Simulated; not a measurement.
## Relaxing an invented GeSe5 structure

The calculation used DFT PBE, scalar-relativistic, plane waves, PAW. Cutoff 420 eV, Gaussian smearing, Γ-centred meshes. Cell and atoms relax first on a coarse mesh, the cell is then made exact in the group found at 0.06 to 0.08 Å, and last on a converged mesh; the steps can't lower the symmetry of their start. No spin polarisation.

This trial cell of GeSe5 was written down by chemical analogy (P2, No. 3). Its size is a guess.

```cif
data_structure
_symmetry_space_group_name_H-M 'P2'
_symmetry_Int_Tables_number 3
_cell_length_a 5.2100
_cell_length_b 4.1000
_cell_length_c 7.3600
_cell_angle_alpha 90.000
_cell_angle_beta 90.000
_cell_angle_gamma 90.000
_cell_volume 157.22
loop_
_atom_site_label
_atom_site_type_symbol
_atom_site_symmetry_multiplicity
_atom_site_Wyckoff_symbol
_atom_site_fract_x
_atom_site_fract_y
_atom_site_fract_z
_atom_site_occupancy
Ge1 Ge 1 a 0.00000 0.00000 0.00000 1
Se1 Se 2 e 0.64500 0.28000 0.87800 1
Se2 Se 2 e 0.17300 0.72000 0.74900 1
Se3 Se 1 b 0.00000 0.00000 0.50000 1
```

The zero of energy is the elements' standard structures at the same level; no fitted shifts are applied.

Question: Describe the relaxed structure.

Answer: The symmetry stays P2 (No. 3). The volume per atom grows by 13.7 %, from 26.2 to 29.8 Å³. The shortest distance goes from 2.34 Å (Se–Se) to 2.37 Å (Se–Se). The end is written in a standard setting, so origin, axes and order of atoms can differ from the start's. Conventional cell: a = 5.348 Å, b = 4.752 Å, c = 7.042 Å, β = 92.2°. Around Ge lie 4 Se at 2.44–2.48 Å; Se on a site of symmetry 1 is surrounded by 1 Se at 2.37 Å and 1 Ge at 2.48 Å; Se on a second site of symmetry 1 is surrounded by 1 Se at 2.40 Å and 1 Ge at 2.44 Å; Se on a site of symmetry 2 is surrounded by 2 Se at 2.40 Å.

```cif
data_structure
_symmetry_space_group_name_H-M 'P 1'
_symmetry_Int_Tables_number 1
_cell_length_a 5.3479
_cell_length_b 4.7518
_cell_length_c 7.0424
_cell_angle_alpha 90.000
_cell_angle_beta 92.184
_cell_angle_gamma 90.000
_cell_volume 178.83
loop_
_atom_site_label
_atom_site_type_symbol
_atom_site_fract_x
_atom_site_fract_y
_atom_site_fract_z
_atom_site_occupancy
Ge1 Ge 0.00000 0.97481 0.00000 1
Se1 Se 0.34668 0.28275 0.11709 1
Se2 Se 0.65332 0.28275 0.88291 1
Se3 Se 0.83390 0.71250 0.26468 1
Se4 Se 0.00000 0.03470 0.50000 1
Se5 Se 0.16610 0.71250 0.73532 1
```

Question: How does it come out in energy, and is it a metal?

Answer: The formation energy is −0.029 eV/atom and the gap on the 8×8×6 mesh of the 6-atom cell is 0.49 eV.

The formation energy is too near zero to say whether this cell lies below the elements.

The last run used Gaussian smearing of 0.02 eV. Weakly bound directions are ill-defined at this level, which has no dispersion term. Kohn–Sham gaps at this level usually fall short of measured ones. The reference form of Se is held partly by dispersion forces, which this level lacks. A later test with randomly moved atoms came back to the same energy, though modes that don't fit the test's cell weren't probed.

Cost: of two of the runs behind this (PBE cell relaxation; inputs of 6 atoms), the shorter needed 56 s of wall time and the longer 1.7 min, on 1 to 4 threads of Intel Xeon Platinum 8259CL (Skylake/Cascade Lake). Launch command of the longer: `dft run input.yaml --threads 4 --pin off --max-ram 10240MiB --backend cpu --events-out ev --progress --plain --runs-dir out`. The hosts were shared with other jobs. The program was a development build.
